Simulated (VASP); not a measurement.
A run of VASP 6.6.1 is set up as follows.

File INCAR:

```
SYSTEM = Cu
ALGO     = Normal         ! electronic algorithm
EDIFF    = 1E-7           ! SCF threshold, eV
ENCUT    = 520            ! plane-wave cutoff, eV
GGA      = PS             ! functional
ISIF     = 2              ! what is computed and relaxed
ISMEAR   = 0              ! smearing method
LASPH    = .True.         ! aspherical terms in the spheres
LCHARG   = .True.         ! write CHGCAR
LELF     = .True.         ! ELF
LREAL    = .False.        ! projectors in reciprocal space
LVHAR    = .True.       
LWAVE    = .False.        ! write WAVECAR
NBANDS   = 18             ! bands
NELM     = 100            ! most SCF steps
PREC     = Accurate       ! precision mode
SIGMA    = 0.1            ! smearing width, eV
```

Contents of KPOINTS:

```
k-points
0
Gamma
  9 9 9
  0 0 0
```

The input POSCAR:

```
Cu
1.0
    1.5501307534      0.8949684078      2.8745316323
   -1.5501307534      0.8949684078      2.8745316323
    0.0000000000     -1.7899368155      2.8745316323
Cu
2
Direct
    0.2275400000      0.2275400000      0.2275400000
    0.7724600000      0.7724600000      0.7724600000
```

Potentials or basis: VASP PAW PBE potentials, release 64 (Cu).

The run is started by

```bash
$ cat potpaw_PBE.64/Cu/POTCAR > POTCAR
$ mpirun -np 1 vasp_std > vasp.out
```

(1) What does it give for the largest force?

(2) Estimate the pressure.

(3) Predict the band gap on the k mesh.

Answers

(1) 4.547 eV/Å.

(2) 30.3 GPa.

(3) none (metal or under the smearing width).

Caveat: the pressure on the cell as given is tens of GPa; the PAW data sets were made with another functional, which shifts forces and pressure a little.

Timing: the PBEsol single point behind this (2 atoms in its input) needed 27 s on one MPI rank of Intel Xeon 6975P-C (Granite Rapids). The host was shared with other jobs, which can slow a run.
